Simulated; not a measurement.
## Structure relaxation of HfB

Computed with DFT PBE, scalar-relativistic, plane waves, PAW. Cutoff 420 eV, Γ-centred k mesh, Gaussian smearing, no spin polarisation in the final step.

The start puts HfB on the caesium chloride structure type (Pm-3m, No. 221), with Hf in place of Cs, B in place of Cl, at a guessed volume.

```xyz
2
Lattice="2.9243 0.0000 0.0000 0.0000 2.9243 0.0000 0.0000 0.0000 2.9243" Properties=species:S:1:pos:R:3 pbc="T T T"
Hf    0.0000    0.0000    0.0000
B     1.4621    1.4621    1.4621
```

Cell and atoms relax at zero pressure; the relaxation can't lower the symmetry of the start. After a coarse first stage the cell is made exact in the group found at 0.06 Å.

Energies over the elements count from the elements' standard structures at the same level, with no empirical corrections.

Task: Describe the relaxed structure.

Result: It keeps Pm-3m (No. 221). The result has the caesium chloride structure. Conventional cell: a = 3.000 Å. Around Hf lie 8 B at 2.60 Å and 6 Hf at 3.00 Å; B has 8 Hf at 2.60 Å and 6 B at 3.00 Å.

Space group Pm-3m (No. 221). a = 3.000 Å, b = 3.000 Å, c = 3.000 Å, α = 90.00°, β = 90.00°, γ = 90.00°
| atom | site | symmetry | x | y | z |
| --- | --- | --- | --- | --- | --- |
| Hf | 1a | m-3m | 0.0000 | 0.0000 | 0.0000 |
| B | 1b | m-3m | 0.5000 | 0.5000 | 0.5000 |

Task: What are its volume, energy, density and gap?

Result: The volume per atom is 13.50 Å³, the density is 11.64 g/cm³ and the energy over the elements is 0.18 eV/atom. The gap on the 18×18×18 mesh is 0 eV (a metal).

The final run used a 18×18×18 mesh on its 2-atom cell and 0.10 eV smearing. For metals, differences of a few meV/atom aren't resolved. Spin–orbit coupling is left out. Symmetry constrained the relaxation, so the result can be a saddle point.

Cost: 5 timed runs behind this (inputs of 2 to 12 atoms) took 0.82 s to 1.9 min of wall time each (median 16 s), on 1 to 8 threads (processor not recorded). For example: PBE single point, 3.8 s on one thread; PBE cell relaxation (2 runs), 23 s to 1.9 min each on one thread. Launch command of the longest: `dft run input.yaml --threads 1 --pin off --max-ram 2560MiB --backend cpu --events-out ev --progress --plain --runs-dir out`. The times give a sense of scale, and aren't a controlled comparison. The program was a development build.
